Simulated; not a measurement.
Level of theory: DFT PBE, scalar-relativistic, plane waves, PAW. All cells share a 420 eV cutoff and Γ-centred k meshes spaced at most about 0.3 Å⁻¹ (about 0.25 or finer for metals, 2π included). No spin polarisation.

Each guess is relaxed in cell and atoms at zero pressure, on a coarse mesh first where it starts far from rest and then on a converged one. The steps can't lower the symmetry of the start, but it can rise. Energies are static (0 K, no zero-point motion).

Two unrelaxed guesses for Hf₂AlN₃:

A.

Space group P3m1 (No. 156). a = 3.432 Å, b = 3.432 Å, c = 8.407 Å, α = 90.00°, β = 90.00°, γ = 120.00°
| atom | site | symmetry | x | y | z |
| --- | --- | --- | --- | --- | --- |
| Hf | 1b | 3m. | 0.3333 | 0.6667 | 0.0000 |
| Hf | 1c | 3m. | 0.6667 | 0.3333 | 0.3333 |
| Al | 1a | 3m. | 0.0000 | 0.0000 | 0.6667 |
| N | 1b | 3m. | 0.3333 | 0.6667 | 0.7500 |
| N | 1a | 3m. | 0.0000 | 0.0000 | 0.4167 |
| N | 1c | 3m. | 0.6667 | 0.3333 | 0.0833 |

B.

Space group P-3m1 (No. 164). a = 3.432 Å, b = 3.432 Å, c = 8.407 Å, α = 90.00°, β = 90.00°, γ = 120.00°
```tsv
atom	site	symmetry	x	y	z
Hf	2d	3m.	0.3333	0.6667	0.1667
Al	1b	-3m.	0.0000	0.0000	0.5000
N	2d	3m.	0.6667	0.3333	0.3333
N	1a	-3m.	0.0000	0.0000	0.0000
```

Task: Do they relax into the same structure? If not, which is lower?

Result: No. B ends lower, by 140 meV/atom. A: P3m1 at 14.3 Å³/atom → P3m1 at 13.6 Å³/atom; B: P-3m1 at 14.3 Å³/atom → P-3m1 at 10.8 Å³/atom. Counting N atoms around Al and Hf (those within 1.25 times the shortest such distance or 1.15 times the sum of covalent radii, 1.27 where that leaves under three), the end of A has Hf 4, Al 4 and the end of B has Hf 6, Al 6. End of A. Conventional cell: a = 3.364 Å, c = 8.300 Å. Around Hf on its first site lie 4 N at 2.10–2.16 Å; around Al lie 4 N at 1.95–2.00 Å; N on its first site has 3 Al at 2.00 Å and 1 Hf at 2.16 Å; 3 more sites not described. End of B. Conventional cell: a = 3.109 Å, c = 7.741 Å. Hf is surrounded by 6 N at 2.21–2.31 Å, 9 Hf at 3.11–3.15 Å and 3 Al at 3.14 Å; Al is surrounded by 6 N at 2.12 Å, 6 Al at 3.11 Å and 6 Hf at 3.14 Å; N on a site of symmetry 3m is surrounded by 3 Al at 2.12 Å and 3 Hf at 2.31 Å; 1 more site not described.

Ends held by symmetry can be saddle points. These runs have no spin–orbit coupling, which can matter for Hf.
